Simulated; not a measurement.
Molecular dynamics on a 2×2×2 supercell (16 atoms) of HgS (rocksalt), relaxed with r2SCAN. Forces come from PBE in a plane-wave code: Langevin thermostat and barostat (NPT), 300 K, steps of 1 fs. Spin polarisation is off, nuclei are classical, and the run is far too short for thermal averages. The structure comes from a prototype and may be hypothetical.

```yaml
crystal:
  lattice:
    - [0.0, 5.5146421859, 5.5146421859]
    - [5.5146421859, 0.0, 5.5146421859]
    - [5.5146421859, 5.5146421859, 0.0]
  atoms:
    - { symbol: Hg, position: [0.0, 0.0, 0.0] }
    - { symbol: S, position: [0.25, 0.25, 0.25] }
    - { symbol: Hg, position: [0.0, 0.0, 0.5] }
    - { symbol: S, position: [0.25, 0.25, 0.75] }
    - { symbol: Hg, position: [0.0, 0.5, 0.0] }
    - { symbol: S, position: [0.25, 0.75, 0.25] }
    - { symbol: Hg, position: [0.0, 0.5, 0.5] }
    - { symbol: S, position: [0.25, 0.75, 0.75] }
    - { symbol: Hg, position: [0.5, 0.0, 0.0] }
    - { symbol: S, position: [0.75, 0.25, 0.25] }
    - { symbol: Hg, position: [0.5, 0.0, 0.5] }
    - { symbol: S, position: [0.75, 0.25, 0.75] }
    - { symbol: Hg, position: [0.5, 0.5, 0.0] }
    - { symbol: S, position: [0.75, 0.75, 0.25] }
    - { symbol: Hg, position: [0.5, 0.5, 0.5] }
    - { symbol: S, position: [0.75, 0.75, 0.75] }
kpoints:
  mp_grid: { grid: [2, 2, 2] }
hamiltonian:
  xc: pbe
scf:
  occupations: { method: fermi_dirac, width: 0.026 }
md:
  ensemble: npt_langevin
  temperature: 300
  timestep: 1.0
  n_steps: 40
  initial_velocities: maxwell_boltzmann
  seed: 7634
```

Command: `dft run input.yaml --threads 4 --pin off --max-ram 3686MiB --backend cpu --events-out ev --progress --plain --runs-dir out`.

**Question.** It ran on 4 threads of Intel(R) Xeon(R) Processor @ 2.70GHz (shared host). About how long did it take, and what peak of host memory did it reach?

**Answer.** About 3.7 min, with a peak of 1.5 GiB.

| step | t (fs) | T (K) | free energy F from step 0 (meV/atom) | kinetic energy (meV/atom) | pressure (GPa) | volume (Å³/atom) | largest force (eV/Å) |
| --- | --- | --- | --- | --- | --- | --- | --- |
| 0 | 0 | 281 | 0.0 | 36.4 | 2.83 | 20.96 | 0.00 |
| 1 | 1 | 297 | 0.0 | 38.4 | 2.83 | 20.96 | 0.02 |
| 2 | 2 | 290 | 0.0 | 37.5 | 2.81 | 20.97 | 0.05 |
| 3 | 3 | 288 | -0.1 | 37.2 | 2.76 | 20.98 | 0.07 |
| 4 | 4 | 289 | -0.3 | 37.4 | 2.69 | 21.00 | 0.10 |
| 5 | 5 | 267 | -0.6 | 34.5 | 2.57 | 21.03 | 0.12 |
| 6 | 6 | 277 | -0.8 | 35.8 | 2.47 | 21.06 | 0.15 |
| 7 | 7 | 281 | -1.1 | 36.4 | 2.34 | 21.10 | 0.18 |
| 8 | 8 | 277 | -1.6 | 35.9 | 2.15 | 21.15 | 0.21 |
| 9 | 9 | 275 | -2.0 | 35.6 | 1.93 | 21.22 | 0.23 |
| 10 | 10 | 279 | -2.4 | 36.1 | 1.69 | 21.29 | 0.26 |
| 11 | 11 | 270 | -2.8 | 34.9 | 1.42 | 21.37 | 0.29 |
| 12 | 12 | 260 | -3.0 | 33.6 | 1.14 | 21.45 | 0.31 |
| 13 | 13 | 255 | -3.1 | 32.9 | 0.84 | 21.55 | 0.34 |
| 14 | 14 | 256 | -3.1 | 33.1 | 0.56 | 21.64 | 0.36 |
| 15 | 15 | 257 | -2.8 | 33.3 | 0.28 | 21.73 | 0.38 |
| 16 | 16 | 227 | -2.5 | 29.3 | -0.02 | 21.83 | 0.40 |
| 17 | 17 | 262 | -1.9 | 33.8 | -0.26 | 21.92 | 0.41 |
| 18 | 18 | 254 | -1.2 | 32.8 | -0.49 | 22.01 | 0.43 |
| 19 | 19 | 245 | -0.4 | 31.6 | -0.69 | 22.08 | 0.45 |
| 20 | 20 | 221 | 0.3 | 28.5 | -0.88 | 22.15 | 0.46 |
| 21 | 21 | 227 | 1.1 | 29.4 | -1.04 | 22.21 | 0.47 |
| 22 | 22 | 222 | 2.0 | 28.7 | -1.20 | 22.28 | 0.48 |
| 23 | 23 | 201 | 2.8 | 26.0 | -1.34 | 22.33 | 0.49 |
| 24 | 24 | 196 | 3.6 | 25.3 | -1.44 | 22.38 | 0.50 |
| 25 | 25 | 189 | 4.4 | 24.4 | -1.54 | 22.42 | 0.52 |
| 26 | 26 | 199 | 5.1 | 25.7 | -1.60 | 22.45 | 0.53 |
| 27 | 27 | 191 | 5.7 | 24.7 | -1.66 | 22.48 | 0.54 |
| 28 | 28 | 178 | 6.3 | 23.0 | -1.70 | 22.50 | 0.55 |
| 29 | 29 | 162 | 6.7 | 21.0 | -1.72 | 22.51 | 0.56 |
| 30 | 30 | 139 | 7.0 | 17.9 | -1.73 | 22.51 | 0.57 |
| 31 | 31 | 138 | 7.3 | 17.9 | -1.72 | 22.51 | 0.58 |
| 32 | 32 | 146 | 7.5 | 18.9 | -1.69 | 22.51 | 0.58 |
| 33 | 33 | 151 | 7.6 | 19.6 | -1.64 | 22.49 | 0.60 |
| 34 | 34 | 150 | 7.6 | 19.4 | -1.56 | 22.47 | 0.61 |
| 35 | 35 | 164 | 7.6 | 21.2 | -1.45 | 22.43 | 0.62 |
| 36 | 36 | 175 | 7.5 | 22.6 | -1.33 | 22.40 | 0.64 |
| 37 | 37 | 175 | 7.3 | 22.6 | -1.20 | 22.35 | 0.65 |
| 38 | 38 | 164 | 7.2 | 21.2 | -1.07 | 22.31 | 0.67 |
| 39 | 39 | 155 | 7.0 | 20.1 | -0.94 | 22.26 | 0.68 |
| 40 | 40 | 165 | 6.9 | 21.3 | -0.80 | 22.21 | 0.69 |

The temperature starts at 281 K, is lowest at step 31 (138 K, 31 fs) and ends at 165 K. The thermostat hasn't had time to restore it. The atoms start on their lattice sites with kinetic energy alone, so much of it first passes into potential energy.

Positions (Å) and forces (eV/Å) at step 40:
```
cell (Å): 0.000 5.622 5.622; 5.622 0.000 5.622; 5.622 5.622 0.000
Hg  -0.043   0.014   0.097    -0.037   0.000  -0.305
S    2.738   2.837   2.750    -0.165   0.429   0.182
Hg   2.809   2.770   0.018    -0.069   0.239  -0.205
S    5.723   5.693   2.811    -0.662  -0.196  -0.047
Hg   2.829   0.007   2.798     0.193  -0.047   0.166
S    5.570   2.838   5.431    -0.057   0.207   0.405
Hg   5.605   2.875   2.841     0.119  -0.125  -0.366
S    8.418   5.634   5.501     0.076  -0.176   0.059
Hg   0.011   2.835   2.790    -0.137   0.187  -0.021
S    2.766   5.729   5.760     0.098  -0.186  -0.260
Hg   2.854   5.586   2.850    -0.157   0.165  -0.077
S    5.589   8.456   5.560     0.138   0.074   0.359
Hg   2.755   2.768   5.595     0.040   0.042   0.093
S    5.672   5.764   8.447     0.188  -0.221  -0.156
Hg   5.563   5.633   5.610     0.116  -0.013   0.200
S    8.497   8.507   8.355     0.317  -0.379  -0.026
```
